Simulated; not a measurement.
Level of theory: DFT PBE, scalar-relativistic, plane waves, PAW. All cells share a 420 eV cutoff and Γ-centred k meshes spaced about 0.3 Å⁻¹ or finer (0.25 for metals, 2π included). These runs have no spin polarisation.

Temperature and zero-point effects are left out.

Compare these two cells of TaBiO, each relaxed at this level.

A.

```yaml
crystal:
  lattice:
    - [6.95209, 0.00000, 0.00000]
    - [0.00000, 3.53283, 0.00000]
    - [0.00000, 0.00000, 9.44007]
  atoms:
    - { symbol: Ta, position: [0.32289, 0.75000, 0.57393] }
    - { symbol: Ta, position: [0.67711, 0.25000, 0.42607] }
    - { symbol: Ta, position: [0.82289, 0.75000, 0.92607] }
    - { symbol: Ta, position: [0.17711, 0.25000, 0.07393] }
    - { symbol: Bi, position: [0.03840, 0.75000, 0.33665] }
    - { symbol: Bi, position: [0.96160, 0.25000, 0.66335] }
    - { symbol: Bi, position: [0.53840, 0.75000, 0.16335] }
    - { symbol: Bi, position: [0.46160, 0.25000, 0.83665] }
    - { symbol: O, position: [0.38515, 0.25000, 0.48050] }
    - { symbol: O, position: [0.61485, 0.75000, 0.51950] }
    - { symbol: O, position: [0.88515, 0.25000, 0.01950] }
    - { symbol: O, position: [0.11485, 0.75000, 0.98050] }
```

B.

```yaml
crystal:
  lattice:
    - [6.02710, 0.00000, 0.00000]
    - [0.00000, 5.70589, 0.00000]
    - [-0.01567, 0.00000, 6.97663]
  atoms:
    - { symbol: Ta, position: [0.86369, 0.07270, 0.14063] }
    - { symbol: Ta, position: [0.13631, 0.57270, 0.35937] }
    - { symbol: Ta, position: [0.13631, 0.92730, 0.85937] }
    - { symbol: Ta, position: [0.86369, 0.42730, 0.64063] }
    - { symbol: Bi, position: [0.41096, 0.27275, 0.10031] }
    - { symbol: Bi, position: [0.58905, 0.77275, 0.39969] }
    - { symbol: Bi, position: [0.58905, 0.72725, 0.89969] }
    - { symbol: Bi, position: [0.41096, 0.22725, 0.60031] }
    - { symbol: O, position: [0.92176, 0.28271, 0.36582] }
    - { symbol: O, position: [0.07824, 0.78272, 0.13418] }
    - { symbol: O, position: [0.07824, 0.71728, 0.63418] }
    - { symbol: O, position: [0.92176, 0.21729, 0.86582] }
```

Question: Which is lower in energy, and by how much?

Answer: B is lower, by 16 meV/atom. A has space group Pnma (No. 62), 19.3 Å³/atom and no gap on its mesh; B has space group P2_1/c (No. 14), 20.0 Å³/atom and no gap. Counting O atoms around Bi and Ta (those within 1.25 times the shortest such distance or 1.15 times the sum of covalent radii, 1.27 where that leaves under three; the shortest distance is added where it exceeds 1.18 times the sum of covalent radii), A has Ta 3, Bi 6 from 3.3 Å and B has Ta 3, Bi 6 from 3.4 Å. The lower one is the more open, so pressure narrows the difference. In A, around Ta lie 3 O at 2.02–2.09 Å, 1 Bi at 2.99 Å, 4 Bi at 3.18–3.19 Å and 4 Ta at 3.34–3.53 Å; Bi is surrounded by 1 Ta at 2.99 Å, 4 Ta at 3.18–3.19 Å and 4 O at 3.28–3.41 Å; around O lie 3 Ta at 2.02–2.09 Å, 2 O at 2.41 Å and 4 Bi at 3.28–3.41 Å. In B, around Ta lie 3 O at 2.01–2.12 Å, 1 Ta at 2.69 Å, 3 Bi at 2.97–3.07 Å, 1 Bi at 3.50 Å and 2 Ta at 3.63 Å; Bi has 3 Ta at 2.97–3.07 Å, 1 Bi at 3.14 Å, 6 O at 3.38–3.59 Å, 5 Bi at 3.50–3.69 Å and 1 Ta at 3.50 Å; O is surrounded by 3 Ta at 2.01–2.12 Å, 5 O at 3.25–3.51 Å and 6 Bi at 3.38–3.59 Å. Both come from trial cells of a structure search, whose lowest cell (P4/nmm, 20.2 Å³/atom) lies 68 meV/atom below the lower of the two.

For metals, differences of a few meV/atom aren't resolved. Spin–orbit coupling, which can matter for Bi and Ta, is left out. The zero gap of P2_1/c may come from the functional, which often closes small gaps, or the cell may be a true semimetal. A magnetic state wasn't ruled out in cells without spin, among them Pnma. Cells relaxed within their symmetry can be saddle points. Some candidate types were left out of the draw beforehand, so a known form may be missing.

Wall time of the runs, where recorded: PBE single point (2 runs, 12 atoms), 1.7 min each; PBE cell relaxation (3 runs, 6 to 12 atoms), 5.6 to 17 min each. They ran on one thread of Arm Neoverse V2. Launch command: `dft run input.yaml --threads 1 --pin off --max-ram 2560MiB --backend cpu --events-out ev --progress --plain --runs-dir out`. This isn't a like-for-like benchmark. The hosts were shared, and the program was a development build.
